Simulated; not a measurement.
Computed with DFT PBE, scalar-relativistic, plane waves, PAW. Settings: cutoff 420 eV, Γ-centred meshes spaced at most about 0.3 Å⁻¹, and about 0.25 Å⁻¹ or finer for metals (2π included), Gaussian smearing. No spin polarisation.

All energies are static (0 K, no zero-point motion).

Two forms of GaP4 were relaxed alike.

A.

```yaml
crystal:
  lattice:
    - [5.10311, 0.00000, 0.00000]
    - [0.00000, 5.10311, 0.00000]
    - [0.00000, 0.00000, 5.10311]
  atoms:
    - { symbol: Ga, position: [0.00000, 0.00000, 0.00000] }
    - { symbol: P, position: [0.34514, 0.65487, 0.65487] }
    - { symbol: P, position: [0.65487, 0.34514, 0.65487] }
    - { symbol: P, position: [0.65487, 0.65487, 0.34514] }
    - { symbol: P, position: [0.34514, 0.34514, 0.34514] }
```

B.

```yaml
crystal:
  lattice:
    - [2.45198, -2.55365, 0.00000]
    - [2.45198, 2.55365, 0.00000]
    - [0.00000, 0.00000, 7.05849]
  atoms:
    - { symbol: Ga, position: [0.50000, 0.50000, 0.00000] }
    - { symbol: P, position: [0.77308, 0.22692, 0.66698] }
    - { symbol: P, position: [0.22692, 0.77308, 0.66698] }
    - { symbol: P, position: [0.22692, 0.77308, 0.33302] }
    - { symbol: P, position: [0.77308, 0.22692, 0.33302] }
```

Problem. Which would you expect to be lower, and how large is the difference?

Solution. B is lower, by 195 meV/atom. A has space group P-43m (No. 215), 26.6 Å³/atom and no gap on its mesh; B has space group Cmmm (No. 65), 17.7 Å³/atom and no gap. Counting P atoms around Ga (those within 1.25 times the shortest such distance or 1.15 times the sum of covalent radii; the shortest distance is added where it is long for a bond), A has Ga 4 from 3.1 Å and B has Ga 4 from 2.7 Å. A holds P–P units of three or more atoms (shortest 2.24 Å); B holds P–P nets (shortest 2.32 Å). The denser one is the lower, and pressure would at first widen the difference. Even the lower one lies +0.20 eV/atom against the reference forms of the elements (uncorrected), so neither is stable at this level. In A, Ga is surrounded by 4 P at 3.05 Å; P is surrounded by 3 P at 2.24 Å and 1 Ga at 3.05 Å. In B, Ga has 4 P at 2.73 Å; P is surrounded by 4 P at 2.32–2.46 Å, 1 Ga at 2.73 Å and 1 P at 2.79 Å. Both come from invented guesses.

In P-43m, Cmmm an odd number of electrons in the primitive cell allows no gap without spin; a larger cell or a magnetic state could open one. Cells relaxed within their symmetry can be saddle points.
